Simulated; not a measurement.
**Two runs on Ru**

The structure comes from a relaxation in the same program, started in the hcp type, and has space group P6_3/mmc. Whether it is a known phase or the ground state wasn't checked.

First run: DFT, r2SCAN, all-electron LAPW, scalar-relativistic.

Command: `dft run input.yaml --threads 1 --pin off --max-ram 2048MiB --backend cpu --events-out ev --progress --plain --runs-dir out` The run took 64 s on 1 thread of Arm Neoverse V1, with other jobs on the host, peak memory 0.7 GiB.

```yaml
crystal:
  lattice:
    - [2.7226196171, 0.0, 0.0]
    - [-1.3613098085, 2.3578577533, 0.0]
    - [0.0, 0.0, 4.288497568]
  atoms:
    - { symbol: Ru, position: [0.3333333333, 0.6666666667, 0.25] }
    - { symbol: Ru, position: [0.6666666667, 0.3333333333, 0.75] }
kpoints:
  mp_grid: { grid: [16, 16, 9] }
  band_path:
    path:
      - [0.0, 0.0, 0.0]
      - [0.5, 0.0, 0.0]
      - [0.3333333333, 0.3333333333, 0.0]
      - [0.0, 0.0, 0.0]
      - [0.0, 0.0, 0.5]
      - [0.5, 0.0, 0.5]
      - [0.3333333333, 0.3333333333, 0.5]
      - [0.0, 0.0, 0.5]
      - [0.5, 0.0, 0.5]
    npoints: 5
scf:
  occupations: { method: fermi_dirac, width: 0.05 }
hamiltonian:
  xc: r2scan
  pseudopotentials: { kind: all_electron, lapw: { basis_error: 0.0005 } }
output:
  forces: true
  stress: true
  eigenvalues: true
```

Result: converged; pressure -6.44 GPa; no gap on the k mesh; 8 SCF iterations.

The input is then changed:

```diff
@@ -23,4 +23,6 @@
 scf:
   occupations: { method: fermi_dirac, width: 0.05 }
+  mixing: { preconditioner: ldos }
+  convergence: { dr2_threshold: 1.0e-11 }
 hamiltonian:
   xc: r2scan
```

**Question.** What does the second run give?

**Answer.** It converged; energy at zero smearing 0.0 meV/atom from the first run; pressure -6.44 GPa; no gap on the k mesh; 10 SCF iterations.

The results part of its log:

```
SCF 1 converged in 10 iterations: F = -246625.906798 eV  dr2 = 4.32e-14
NSCF: frozen V_eff on 41 k-points
SCF converged after 10 iterations
Free energy (F): -246625.906798 eV
Harris-Foulkes:  -246625.906798 eV  (|F-HF|=1.46e-10)
Internal energy: -246625.895951 eV  (E = F + TS)
E sigma→0 (E₀):  -246625.901374 eV
Entropy (-TS):   -0.010847 eV (-5.423 meV/atom)
Fermi energy:    25.212727 eV
--- Per-component energies (eV) ---
  E_band       = -10131.128704
  E_kinetic    = 256441.022913
  E_xc         = -7319.464224
  E_electrostatic = -495747.454640  (all electrons and nuclei)
  E_smearing   = -0.010847  (= −TS)
  E_closure    = 0.000000  (closes the sum)
  Σ components = -246625.906798   (vs F -246625.906798, Δ=0.00e0)
  Basis errors (estimates in eV, not in F): energy 2.0e-4 per atom: plane waves 1.7e-4 (1.2e-4 summed), levels above the bands 3.7e-108, relativity 3.3e-7, radial functions 2.3e-5, core shells 5.6e-8; eigenvalues (radial functions only) 3.8e-7; not estimated: angular momenta, meshes, grids; target (lapw.basis_error) 5.0e-4; muffin-tin radii Ru 1.329 Å
--- Forces (eV/Å), atoms counted from 1 ---
  atom   1  Ru     0.00000000     0.00000000     0.00000000
  atom   2  Ru    -0.00000000    -0.00000000    -0.00000000
  max |Σ_I F_I| component: 4.63e-18 eV/Å
--- Stress (GPa, compression-positive) ---
       -6.173418      -0.000000      -0.000000
       -0.000000      -6.173418      -0.000000
       -0.000000      -0.000000      -6.963445
  P = ⅓ Tr σ = -6.4368 GPa (-64.368 kbar)
--- Band table (eV; the first three rows and the last of 150) ---
  k-point 0: bands = ["-425.0927", "-425.0927", "-425.0772", "-425.0772", "-425.0772", "-425.0772", "-247.5644", "-247.5644", "-247.5594", "-247.5594", "-247.5594", "-247.5594", "-247.5499", "-247.5499", "-247.5499", "-247.5499", "-50.1133", "-49.8981", "-19.8246", "-18.8721", "-18.8721", "-18.6934", "-18.6934", "-18.6397", "16.9590", "18.8353", "22.5539", "22.5539", "22.7815", "23.2485", "23.2485", "23.7307", "23.7307", "26.4015", "26.4015", "26.5868", "35.9214", "40.6267", "43.2498"]
  k-point 1: bands = ["-425.0927", "-425.0927", "-425.0772", "-425.0772", "-425.0772", "-425.0772", "-247.5644", "-247.5644", "-247.5594", "-247.5594", "-247.5594", "-247.5594", "-247.5499", "-247.5499", "-247.5499", "-247.5499", "-50.1070", "-49.9047", "-19.7904", "-18.8667", "-18.8667", "-18.6988", "-18.6988", "-18.6772", "17.1030", "18.8834", "22.4630", "22.4630", "22.7092", "23.1631", "23.1631", "23.9339", "23.9339", "26.1069", "26.4102", "26.4102", "36.5495", "40.3346", "43.4371"]
  k-point 2: bands = ["-425.0927", "-425.0927", "-425.0772", "-425.0772", "-425.0772", "-425.0772", "-247.5644", "-247.5644", "-247.5594", "-247.5594", "-247.5594", "-247.5594", "-247.5499", "-247.5499", "-247.5499", "-247.5499", "-50.0885", "-49.9237", "-19.6917", "-18.8513", "-18.8513", "-18.7845", "-18.7144", "-18.7144", "17.5144", "19.0081", "22.3214", "22.3214", "22.5220", "22.9476", "22.9476", "24.3985", "24.3985", "24.9875", "26.3907", "26.3907", "38.1032", "39.9306", "42.5769"]
  k-point 149: bands = ["-425.0927", "-425.0927", "-425.0772", "-425.0772", "-425.0772", "-425.0772", "-247.5644", "-247.5644", "-247.5594", "-247.5594", "-247.5594", "-247.5594", "-247.5499", "-247.5499", "-247.5499", "-247.5499", "-49.8876", "-49.8847", "-19.5818", "-19.5753", "-19.3214", "-19.2576", "-18.8550", "-18.8432", "20.2711", "20.3207", "20.9446", "21.1647", "22.3372", "22.4420", "23.8938", "24.1728", "26.4138", "26.5384", "33.2226", "33.5851", "36.0910", "36.7233", "37.3039"]
```
